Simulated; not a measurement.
```
Ca S
1.0
     0.00000    2.68938    2.68938
     2.68938    0.00000    2.68938
     2.68938    2.68938    0.00000
Ca S
1 1
Cartesian
  0.0000 0.0000 0.0000
  2.6894 2.6894 2.6894
```

RPA correlation and exact exchange on PBE orbitals, all-electron datasets in plane waves (scalar-relativistic, Gaussian nuclei); 4×4×4 mesh, wave cutoff 3300 eV, correlation extrapolated to infinite response cutoff from cutoffs up to 280 eV, 36 electrons, all correlated, 266 empty bands, long-wavelength term: optical limit. The band count ends below the top response cutoff.

The cell is then scaled evenly to 1.128 times this volume.

Energy change of the cell: PBE -0.280 eV (mean pressure +9.0 GPa); the Hartree-Fock expression on these orbitals -0.550 eV (mean pressure +17.8 GPa).

(1) What change follows for RPA correlation and the RPA total?

Results:

(1) RPA correlation: +0.318 eV (mean pressure -10.2 GPa). The RPA total: -0.233 eV (mean pressure +7.5 GPa).

This ran on a trial build of the method. The cell is a model at fixed atoms and needn't be the relaxed known crystal. The correlation step scatters with the plane-wave count, here by about 0.03 eV. The mesh is coarse, so these steps aren't converged.
